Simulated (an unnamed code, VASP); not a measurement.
# Cross-check of Si14C13 (Si_C) between VASP and the unnamed code, part 2 of 2

Wanted: the spread between two codes on one cell, functional and k mesh. The cell is taken from a series of runs on this material, whose earlier steps may have relaxed, scaled, displaced or heated it; both programs get it as it stands.

VASP 6.6.1 and the unnamed code.

So far. Step 3 (VASP: single point, PBEsol, pair 1): The run ends at a pressure of -0.60 GPa, with forces up to 0.28 eV/Å.

### Step 5. The unnamed code: single point, PBEsol, pair 2

Level of this step: the unnamed code beside VASP: Kohn-Sham DFT, plane waves, PBEsol (unnamed code).

With cell and atoms fixed, the geometry can't cause a difference; cores, projectors, grids and the points listed under the comparison can.

The cell is taken from a series of runs on this material, whose earlier steps may have relaxed, scaled, displaced or heated it; both programs get it as it stands.

input.yaml

```yaml
crystal:
  checkpoint: "../qp2_M2.relax.run"
  host: checkpoint
total_charge: 2
basis:
  ecutwfc: 420
  xc_grid: 2
hamiltonian:
  xc: pbesol
kpoints:
  mp_grid: { grid: [2, 2, 2], shift: [0.5, 0.5, 0.5] }
magnetization:
  spin_polarized: true
  initial_magnetization: 2
  spin_locking: { lock_magnetization: hard }
scf:
  occupations: { method: fermi_dirac, width: 0.01 }
  max_iter: 100
output:
  forces: true
  eigenvalues: true
  charged_corrections:
    epsilon: 7.01
    static_epsilon: 10.34
    defect_position: [0.416667, 0.416667, 0.416667]
  eigenstates: { localisation: true }
  populations: true
  efg: {}
checkpoint:
  write: "../qp2_M2.pbesol.run"
  compress: false
  write_wavefunctions: false
  write_every: 100000
```

Command:

```
dft run input.yaml --threads 4 --pin off --max-ram 7536MiB --backend cpu --events-out ev --progress --plain --runs-dir out
```

Numbers of over 12 decimals in the logs are rounded to 6 here.

Log:

```text
[...]
Crystal: 54 atoms, lattice volume = 558.130 Å³
Basis set: ecut = 420 eV, 10969 PW (Γ), exchange–correlation on 128×128×128 points (8 copies of the dense FFT grid, shifted against one another)
Bands: 162, of which v1, the nominal top of the filled ones, is band 107 counted from 1 (106 counted from 0)
Symmetry: 1 space group operations
[...]
k-points: 4 of 8 (time reversal used)
[...]
Starting moments: Σ|m| = 2 μB on 1 of 54 sites
[...]
--- Löwdin populations: 54 sites ---
  site symbol       q [e]    m [muB]
     0     Si      2.9325     0.0011
     1      C      4.9439     0.0124
     2     Si      2.9343     0.0085
     3      C      4.9412     0.0179
     4     Si      2.9333     0.0008
     5      C      4.9457     0.0029
     6     Si      2.9343     0.0085
     7      C      4.9413     0.0179
[...]
50     Si      2.9220    -0.0022
    51      C      4.9385     0.0122
    52     Si      2.9295    -0.0009
    53      C      4.9399     0.0093
  spilling = 0.009733 (of n_electrons = 214.000000)
```

Run time: 67 s. Hardware: 4 threads of Arm Neoverse V1, shared host; peak memory 2.2 GiB.

### Step 6. VASP: single point, PBEsol, pair 2

The same cell, functional, mesh and smearing now go to VASP, with its own data sets.

INCAR

```
SYSTEM = Si14C13
PREC = Accurate
ENCUT = 520
EDIFF = 1E-06
NELM = 200
ISMEAR = -1
SIGMA = 0.01
LREAL = Auto
ALGO = Normal
GGA = PS
NELECT = 214
NBANDS = 144
ISPIN = 2
MAGMOM = 0 0.01 0 0.01 0.01 0 0 0 0 0.01 0.01 0 0.01 0.02 0.22 0.02 0 0.02 0 0 0 0 0 0.02 0 0 0 0 0.01 0.01 0 0.01 0.05 0.06 0 0.06 0 0.01 0.05 0.06 0.05 0.05 0.06 0.05 0.01 0 0.06 0 0.06 0.05 0.01 0 0.01 0.01
LORBIT = 11
LWAVE = .FALSE.
LCHARG = .FALSE.
ISIF = 2
ISYM = 0
NUPDOWN = 2
LASPH = .TRUE.
GGA_COMPAT = .FALSE.
KPAR = 4
```

POSCAR

```
Si14C13
1.0
    0.0000000000      6.5348422423      6.5348422423
    6.5348422423      0.0000000000      6.5348422423
    6.5348422423      6.5348422423      0.0000000000
Si C
28 26
Direct
    0.9998608226      0.9991517576      0.0000401651
    0.0009251650      0.0002286676      0.3328599236
    0.9997893362      0.9990910874      0.6679554316
    0.0009395835      0.3319789832      0.0011189261
    0.0005908573      0.3322082502      0.3330668470
    0.9986041462      0.3309612403      0.6685520155
    0.9997983520      0.6670599697      0.9999776944
    0.9986257571      0.6676743899      0.3318259769
    0.9986202322      0.6677457960      0.6686130412
    0.3326805810      0.0002286676      0.0011045075
    0.3329145025      0.9998793051      0.3330938450
    0.3316468418      0.9979013410      0.6685636525
    0.3328875044      0.3322082502      0.0007701998
    0.3200102659      0.3192895632      0.3201896085
    0.4165959221      0.4159999615      0.4167752647
    0.3203600290      0.3196570640      0.7061827660
    0.3316466343      0.6676743899      0.9988050996
    0.3203276375      0.7054099695      0.3205069800
    0.3317143062      0.6675501780      0.6684204132
    0.6677760891      0.9990910874      0.9999686788
    0.6683843100      0.9979013410      0.3318261844
    0.6684534660      0.9978987734      0.6686328086
    0.6683726729      0.3309612403      0.9987834887
    0.7060034234      0.3196570640      0.3205393715
    0.6682526894      0.3310200845      0.6684320319
    0.6684336986      0.6677457960      0.9987995747
    0.6682410707      0.6675501780      0.3318936488
    0.6667852850      0.6660680421      0.6669646276
    0.0834573004      0.0827641763      0.0836366429
    0.0835255850      0.0828247700      0.4170452574
    0.0833070343      0.0826195652      0.7504726485
    0.0835220565      0.4161699033      0.0837013991
    0.0781324884      0.4172330374      0.4181185751
    0.0778533114      0.4172740266      0.7535162918
    0.0833126972      0.7495928645      0.0834920398
    0.0778681749      0.7526345216      0.4181497313
    0.0833375519      0.7495341443      0.7504145075
    0.4168659148      0.0828247700      0.0837049275
    0.4179448853      0.0774107179      0.4181242279
    0.4179836552      0.0771411487      0.7535152650
    0.4179392325      0.4172330374      0.0783118309
    0.4178446326      0.4171403726      0.7535235516
    0.4179703888      0.7526345216      0.0780475174
    0.4178358510      0.7526492228      0.4180151935
    0.4170547990      0.7492446602      0.7501470671
    0.7502933060      0.0826195652      0.0834863768
    0.7533359224      0.0771411487      0.4181629977
    0.7502330645      0.0826441961      0.7504124070
    0.7533369493      0.4172740266      0.0780326540
    0.7533442090      0.4171403726      0.4180239751
    0.7499605450      0.4163519414      0.7501398874
    0.7502351650      0.7495341443      0.0835168945
    0.7499677246      0.7492446602      0.4172341415
    0.7500187133      0.7492981687      0.7501980559
```

KPOINTS

```
Points of the shifted mesh
8
Reciprocal
 0.2500000000  0.2500000000  0.2500000000 1
 0.2500000000  0.2500000000  0.7500000000 1
 0.2500000000  0.7500000000  0.2500000000 1
 0.2500000000  0.7500000000  0.7500000000 1
 0.7500000000  0.2500000000  0.2500000000 1
 0.7500000000  0.2500000000  0.7500000000 1
 0.7500000000  0.7500000000  0.2500000000 1
 0.7500000000  0.7500000000  0.7500000000 1
```

Potentials, in the order of the species: Si and C (PBE family, release 64).

Command:

```
mpirun -np 8 vasp_std
```

Log:

```text
[banner, memory and clock lines left out]
running    8 mpi-ranks, on    1 nodes
[...]
[... a notice as in an earlier step ...]

 [... a notice as in an earlier step ...]

 LDA part: xc-table for (Slater+PW92), standard interpolation
 POSCAR, INCAR and KPOINTS ok, starting setup
[...]
entering main loop
       N       E                     dE             d eps       ncg     rms          rms(c)
DAV:   1     0.614901445869E+03    0.61490E+03   -0.97147E+04  4608   0.134E+03
DAV:   2    -0.411216867194E+03   -0.10261E+04   -0.97327E+03  5688   0.236E+02
DAV:   3    -0.482551100738E+03   -0.71334E+02   -0.70518E+02  5504   0.591E+01
DAV:   4    -0.484137663387E+03   -0.15866E+01   -0.15798E+01  5568   0.966E+00
DAV:   5    -0.484177618497E+03   -0.39955E-01   -0.39905E-01  5504   0.147E+00BRMIX: very serious problems
 the old and the new charge density differ
 old charge density:   216.00000 new  214.00000
BRMIX: very serious problems
 the old and the new charge density differ
 old charge density:   216.00000 new  214.00000
BRMIX: very serious problems
 the old and the new charge density differ
 old charge density:   216.00000 new  214.00000
BRMIX: very serious problems
 the old and the new charge density differ
 old charge density:   216.00000 new  214.00000
    0.454E+01
DAV:   6    -0.440517277278E+03    0.43660E+02   -0.14054E+02  5344   0.221E+01    0.211E+01
DAV:   7    -0.439058646982E+03    0.14586E+01   -0.13349E+01  5688   0.718E+00    0.900E+00
DAV:   8    -0.438729295145E+03    0.32935E+00   -0.83179E-01  5320   0.205E+00    0.404E+00
DAV:   9    -0.438691496297E+03    0.37799E-01   -0.80835E-02  5336   0.720E-01    0.134E+00
[...]
DAV:  13    -0.438687968696E+03   -0.16079E-04   -0.88254E-05  5888   0.274E-02    0.383E-02
DAV:  14    -0.438687970353E+03   -0.16573E-05   -0.49250E-05  5424   0.170E-02    0.153E-02
DAV:  15    -0.438687970478E+03   -0.12488E-06   -0.47703E-06  4936   0.600E-03
   1 F= -.43868797E+03 E0= -.43868795E+03  d E =-.311677E-04  mag=     2.0000
```

From OUTCAR (step 6):

```text
  FREE ENERGIE OF THE ION-ELECTRON SYSTEM (eV)
  ---------------------------------------------------
  free  energy   TOTEN  =      -438.6879704783 eV

  energy  without entropy=     -438.6879393106  energy(sigma->0) =     -438.68795489

 magnetization (x)
# of ion       s       p       d       tot
------------------------------------------
    1        0.000   0.001   0.000   0.001
    2       -0.001   0.013   0.000   0.012
    3       -0.000   0.001   0.000   0.001
    4       -0.001   0.013   0.000   0.012
    5        0.000   0.013   0.000   0.014
    6       -0.000  -0.001   0.000  -0.001
    7       -0.000   0.001   0.000   0.001
    8       -0.000  -0.001   0.000  -0.001
    9       -0.000  -0.001   0.000  -0.001
   10       -0.001   0.013   0.000   0.012
   11        0.000   0.013   0.000   0.014
   12       -0.000  -0.001   0.000  -0.001
   13        0.000   0.013   0.000   0.014
[...]
--------------------------------------------------
tot          0.035   1.102   0.000   1.137
```

The run ends at a pressure of -0.65 GPa, with forces up to 0.13 eV/Å.

### Step 7. Differences

What differs besides the data sets and the points named for the pairs above, as far as they apply: VASP starts from the moments at which the unnamed code ended; site moments are counted in spheres of each program's own size. Total energies have different zeros and are not compared.

Both answers:

```csv
quantity,unnamed code,VASP,difference
"total moment, fixed by the input (μB)",2.00,2.00,0.00
moment on Si15 (μB),0.22,0.26,-0.04
moment on C40 (μB),0.06,0.05,+0.01
moment on C49 (μB),0.06,0.05,+0.01
moment on C47 (μB),0.06,0.05,+0.01
moment on C43 (μB),0.06,0.05,+0.01
moment on C34 (μB),0.06,0.05,+0.01
moment on C36 (μB),0.06,0.05,+0.01
```

Forces on 7 of the 54 atoms, those with the largest forces and the largest differences (eV/Å; atoms numbered as in POSCAR):

```csv
atom,"unnamed code x, y, z","VASP x, y, z"
Si14,"-0.081, -0.078, -0.077","-0.073, -0.071, -0.073"
Si16,"0.069, 0.072, -0.086","0.065, 0.068, -0.079"
Si18,"0.061, -0.080, 0.066","0.061, -0.074, 0.061"
Si24,"-0.083, 0.067, 0.066","-0.078, 0.068, 0.065"
C42,"-0.002, -0.004, 0.074","-0.005, -0.004, 0.087"
C44,"0.000, 0.076, -0.002","-0.002, 0.090, -0.002"
C50,"0.072, -0.003, -0.002","0.088, -0.004, -0.003"
```

The forces differ by 3.2 meV/Å r.m.s., which is 10.8 % of the r.m.s. force of 0.030 eV/Å (both taken over all components). The cell carries a charge of +2 e against a uniform background, so its pressure also hangs on how the neutralising background is counted, and in a defect's cell a gap may be the spacing between its levels.

### Step 8. The unnamed code: single point, PBEsol, pair 3

A single point takes one fixed geometry, so differences don't come from the geometry; what else differs is listed under the comparison.

The cell is taken from a series of runs on this material, whose earlier steps may have relaxed, scaled, displaced or heated it; both programs get it as it stands.

input.yaml, the sections that differ from step 5:

```yaml
crystal:
  checkpoint: "../qp1_M1.relax.run"
  host: checkpoint
total_charge: 1
magnetization:
  spin_polarized: true
  initial_magnetization: 1
  spin_locking: { lock_magnetization: hard }
checkpoint:
  write: "../qp1_M1.pbesol.run"
  compress: false
  write_wavefunctions: false
  write_every: 100000
# basis, hamiltonian, kpoints, scf, output: as in step 5
```

Command:

```
dft run input.yaml --threads 4 --pin off --max-ram 7536MiB --backend cpu --events-out ev --progress --plain --runs-dir out
```

Log:

```text
[...]
Crystal: 54 atoms, lattice volume = 558.130 Å³
Basis set: ecut = 420 eV, 10969 PW (Γ), exchange–correlation on 128×128×128 points (8 copies of the dense FFT grid, shifted against one another)
Bands: 162, of which v1, the nominal top of the filled ones, is band 108 counted from 1 (107 counted from 0)
Symmetry: 1 space group operations
[...]
k-points: 4 of 8 (time reversal used)
[...]
Starting moments: Σ|m| = 1 μB on 54 of 54 sites
[...]
--- Löwdin populations: 54 sites ---
  site symbol       q [e]    m [muB]
     0     Si      2.9478    -0.0001
     1      C      4.9542     0.0059
     2     Si      2.9482     0.0044
     3      C      4.9537     0.0076
     4     Si      2.9481     0.0003
     5      C      4.9522     0.0016
     6     Si      2.9447     0.0043
     7      C      4.9539     0.0076
[...]
50     Si      2.9366    -0.0009
    51      C      4.9484     0.0063
    52     Si      2.9449    -0.0005
    53      C      4.9495     0.0056
  spilling = 0.009784 (of n_electrons = 215.000000)
```

It took 68 s on 4 threads of Arm Neoverse V1, shared host; peak memory 2.1 GiB.

### Step 9. VASP: single point, PBEsol, pair 3

The same cell, functional, mesh and smearing now go to VASP, with its own data sets.

INCAR

```
SYSTEM = Si14C13
PREC = Accurate
ENCUT = 520
EDIFF = 1E-06
NELM = 200
ISMEAR = -1
SIGMA = 0.01
LREAL = Auto
ALGO = Normal
GGA = PS
NELECT = 215
NBANDS = 152
ISPIN = 2
MAGMOM = 0 0.01 0 0.01 0 0 0 -0 -0 0 0 0 0 0 0.1 0.01 0 0.02 0 0 0 -0 0 0.02 0 0 0 0 0 0 0 0 0.01 0.04 0 0.05 0 0 0.01 0.03 0.01 0.01 0.03 0.01 0 0 0.05 0 0.05 0.02 0 0 0 0
LORBIT = 11
LWAVE = .FALSE.
LCHARG = .FALSE.
ISIF = 2
ISYM = 0
NUPDOWN = 1
LASPH = .TRUE.
GGA_COMPAT = .FALSE.
KPAR = 4
```

POSCAR

```
Si14C13
1.0
    0.0000000000      6.5348422423      6.5348422423
    6.5348422423      0.0000000000      6.5348422423
    6.5348422423      6.5348422423      0.0000000000
Si C
28 26
Direct
    0.0000111813      0.9991136072      0.0010086458
    0.0009226581      0.9999525122      0.3339250146
    0.0001526763      0.9992073716      0.6682030786
    0.0006745129      0.3323228620      0.0015636066
    0.0002217350      0.3328392637      0.3347043446
    0.9995058358      0.3317128566      0.6681952441
    0.0002649585      0.6661686834      0.0011144942
    0.9996464094      0.6660779071      0.3334958808
    0.9995582650      0.6667624809      0.6690419737
    0.3334188370      0.9995711276      0.0014280634
    0.3337434089      0.9992900164      0.3347191634
    0.3327346727      0.9985186407      0.6682127052
    0.3337321988      0.3328162733      0.0011866154
    0.3220888731      0.3211000930      0.3229559290
    0.4148866027      0.4149887370      0.4183048959
    0.3229108286      0.3210275166      0.7031456502
    0.3328087740      0.6660788235      0.0004396465
    0.3238084902      0.7014201966      0.3223451834
    0.3328865920      0.6666148939      0.6688715124
    0.6669793198      0.9993809205      0.0011761718
    0.6668432184      0.9987425464      0.3335497818
    0.6676744216      0.9984211388      0.6692696237
    0.6668324345      0.3318413205      0.0005062222
    0.7025624113      0.3224620872      0.3228462617
    0.6675327904      0.3318758839      0.6690888010
    0.6680510042      0.6674039659      0.9998870584
    0.6679067274      0.6672235642      0.3335870617
    0.6669466561      0.6660120066      0.6678446985
    0.0834177227      0.0825759270      0.0845544287
    0.0834309769      0.0826529886      0.4177127405
    0.0835580427      0.0825877280      0.7511935489
    0.0834109853      0.4156593005      0.0846905139
    0.0771838160      0.4163982490      0.4183965038
    0.0779390171      0.4166789112      0.7552362530
    0.0836397440      0.7492609661      0.0844458540
    0.0787626945      0.7523761611      0.4186900562
    0.0837082852      0.7493089958      0.7512355097
    0.4164502227      0.0826069787      0.0846781408
    0.4172179457      0.0763632574      0.4183856738
    0.4176845405      0.0766885821      0.7555016445
    0.4171934554      0.4163603874      0.0783893757
    0.4174755395      0.4164732327      0.7559680376
    0.4179770858      0.7530494317      0.0788446219
    0.4177431151      0.7536451913      0.4184915336
    0.4172290919      0.7492325180      0.7511333136
    0.7501351206      0.0827190779      0.0844977650
    0.7528810781      0.0780683274      0.4188728068
    0.7502575849      0.0827075942      0.7513117525
    0.7533303963      0.4171507837      0.0793592372
    0.7542502575      0.4169038944      0.4186592603
    0.7502275864      0.4162482611      0.7512139088
    0.7503705979      0.7494958797      0.0844497298
    0.7503815308      0.7494714526      0.4180240011
    0.7504827480      0.7493645400      0.7508765179
```

KPOINTS is that of step 6.

Command:

```
mpirun -np 8 vasp_std
```

Log:

```text
[... set-up lines as in an earlier step ...]
 entering main loop
       N       E                     dE             d eps       ncg     rms          rms(c)
DAV:   1     0.601942354700E+03    0.60194E+03   -0.97150E+04  4864   0.127E+03
DAV:   2    -0.405426044375E+03   -0.10074E+04   -0.95180E+03  5928   0.229E+02
DAV:   3    -0.475342413490E+03   -0.69916E+02   -0.69114E+02  5984   0.560E+01
DAV:   4    -0.476781838894E+03   -0.14394E+01   -0.14345E+01  5936   0.887E+00
DAV:   5    -0.476816207111E+03   -0.34368E-01   -0.34336E-01  6016   0.130E+00BRMIX: very serious problems
 the old and the new charge density differ
 old charge density:   216.00000 new  215.00000
BRMIX: very serious problems
 the old and the new charge density differ
 old charge density:   216.00000 new  215.00000
BRMIX: very serious problems
 the old and the new charge density differ
 old charge density:   216.00000 new  215.00000
BRMIX: very serious problems
 the old and the new charge density differ
 old charge density:   216.00000 new  215.00000
    0.456E+01
DAV:   6    -0.432188614176E+03    0.44628E+02   -0.13578E+02  5664   0.211E+01    0.213E+01
DAV:   7    -0.430585805491E+03    0.16028E+01   -0.13435E+01  6040   0.695E+00    0.886E+00
DAV:   8    -0.430232531370E+03    0.35327E+00   -0.88959E-01  5760   0.201E+00    0.324E+00
DAV:   9    -0.430196291426E+03    0.36240E-01   -0.96143E-02  5744   0.755E-01    0.127E+00
[...]
DAV:  15    -0.430195177089E+03    0.33066E-05   -0.51939E-05  5824   0.192E-02    0.193E-02
DAV:  16    -0.430195178131E+03   -0.10419E-05   -0.10414E-05  5688   0.755E-03    0.748E-03
DAV:  17    -0.430195178356E+03   -0.22501E-06   -0.12253E-06  3408   0.302E-03
   1 F= -.43019518E+03 E0= -.43019358E+03  d E =-.319524E-02  mag=     1.0000
```

From OUTCAR (step 9):

```text
  FREE ENERGIE OF THE ION-ELECTRON SYSTEM (eV)
  ---------------------------------------------------
  free  energy   TOTEN  =      -430.1951783563 eV

  energy  without entropy=     -430.1919831131  energy(sigma->0) =     -430.19358073

 magnetization (x)
# of ion       s       p       d       tot
------------------------------------------
    1       -0.000   0.000   0.000  -0.000
    2       -0.000   0.009   0.000   0.009
    3       -0.000   0.000   0.000   0.000
    4       -0.000   0.008   0.000   0.008
    5        0.000   0.004   0.000   0.004
    6       -0.000  -0.000   0.000  -0.001
    7       -0.000   0.001   0.000   0.000
    8       -0.000  -0.001   0.000  -0.001
    9       -0.000  -0.001   0.000  -0.001
   10       -0.000   0.007   0.000   0.007
   11        0.000   0.003   0.000   0.003
   12       -0.000  -0.000   0.000  -0.000
   13       -0.000   0.003   0.000   0.003
[...]
--------------------------------------------------
tot          0.014   0.564   0.000   0.578
```

The run ends at a pressure of 3.02 GPa, with forces up to 0.31 eV/Å.

### Step 10. Comparison

Both answers:

| quantity | unnamed code | VASP | difference |
| --- | --- | --- | --- |
| total moment, fixed by the input (μB) | 1.00 | 1.00 | 0.00 |
| moment on Si15 (μB) | 0.10 | 0.13 | -0.03 |
| moment on C47 (μB) | 0.05 | 0.05 | 0.00 |
| moment on C36 (μB) | 0.05 | 0.05 | 0.00 |

Forces on 9 of the 54 atoms, those with the largest forces and the largest differences (eV/Å; atoms numbered as in POSCAR):

| atom | unnamed code x, y, z | VASP x, y, z |
| --- | --- | --- |
| Si14 | -0.134, -0.127, -0.133 | -0.139, -0.132, -0.136 |
| Si15 | -0.074, -0.016, 0.150 | -0.072, -0.010, 0.154 |
| Si16 | 0.183, 0.185, -0.168 | 0.181, 0.184, -0.169 |
| Si18 | 0.126, -0.092, 0.027 | 0.124, -0.093, 0.024 |
| Si24 | -0.051, 0.092, -0.009 | -0.049, 0.089, -0.015 |
| C34 | -0.065, -0.076, 0.057 | -0.067, -0.080, 0.061 |
| C40 | -0.059, -0.061, 0.047 | -0.063, -0.068, 0.054 |
| C44 | 0.002, 0.078, -0.001 | 0.002, 0.093, -0.002 |
| C50 | 0.080, 0.006, 0.011 | 0.094, 0.007, 0.010 |

The forces differ by 3.0 meV/Å r.m.s., which is 6.5 % of the r.m.s. force of 0.046 eV/Å (both taken over all components). The cell carries a charge of +1 e against a uniform background, so its pressure also hangs on how the neutralising background is counted, and in a defect's cell a gap may be the spacing between its levels.

### Step 11. What came out

```
r.m.s. force difference (single point, PBEsol, pair 1) : 3.9 meV/Å
r.m.s. force difference (single point, PBEsol, pair 2) : 3.2 meV/Å
r.m.s. force difference (single point, PBEsol, pair 3) : 3.0 meV/Å
```

**Reading.** The r.m.s. force difference is 3.9 meV/Å (single point, PBEsol, pair 1), within the 12 meV/Å picked in this series as the mark of a large difference. 3 further pairs of this series are not shown here. Such differences can come from data sets, numerical settings and the points named under the comparisons, not from the functional's error against experiment.

[Lines on the potential files, build, host, timing and source positions are cut from VASP's logs without a mark.]

[Logs are printed without paths, hosts, clocks, repeated set-up lines and the standing remarks that a program may print on its own settings, such as how far it seeks lower states.]

[Hosts, paths, dates, database ids (printed as entryN), source tags and the programs' standing remarks are cut or masked in the printed files.]

[VASP runs that did not converge can be left out without a line of their own.]
